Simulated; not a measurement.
**Ionic part of the dielectric constant of Mg2ZnO3, mode by mode**

Level of theory: DFT PBE, scalar-relativistic, plane waves, PAW. Settings: 420 eV plane-wave cutoff, Γ-centred 12×12×12 mesh, fixed occupations. No spin polarisation. Phonons by linear response, acoustic sum rule imposed.

Space group I4/mmm (No. 139), tetragonal, a = 3.030 Å, c = 12.822 Å. Around Mg lie 6 O at 2.12–2.14 Å; Zn has 6 O at 2.14–2.16 Å; around O on a site of symmetry 4mm lie 5 Mg at 2.13–2.14 Å and 1 Zn at 2.16 Å; O on a site of symmetry 4/mmm has 2 Mg at 2.12 Å and 4 Zn at 2.14 Å.

It was reached by relaxing an invented guess, and it needn't be the stable form of this composition.

The primitive cell has V = 58.87 Å³ and ε∞,xx = 3.965. Each polar mode adds Δε = (4.92064×10⁷/V)·S/ν² along x, with S its oscillator strength in e²/amu, ν in cm⁻¹ and V in Å³.

Question: From these modes, find each Δε and ε0,xx.
```csv
ν (cm⁻¹),S_xx (e²/amu)
156.63,0.04453
306.64,1.075
365.99,0.1763
```

Answer:
```tsv
ν (cm⁻¹)	Δε
156.63	1.52
306.64	9.56
365.99	1.10
```

The sum is 12.18, so ε0,xx = 16.14; the run's tensor has 16.14.

Question: Where do the longitudinal modes lie for a wave vector along x?

Answer: At 162.88, 357.20, 609.62 cm⁻¹. The Lyddane–Sachs–Teller product Π(ν_LO/ν_TO)² = 4.07 agrees with ε0/ε∞ = 4.07.

Timing: the PBE phonon run behind this needed 34 min of wall time on one thread of Intel Xeon 6975P-C (Granite Rapids), with a peak memory of 2.1 GiB. The command was `dft run input.yaml --threads 1 --pin off --max-ram 2560MiB --backend cpu --events-out ev --progress --plain --runs-dir out`. The host was shared with other jobs. The program was a development build.
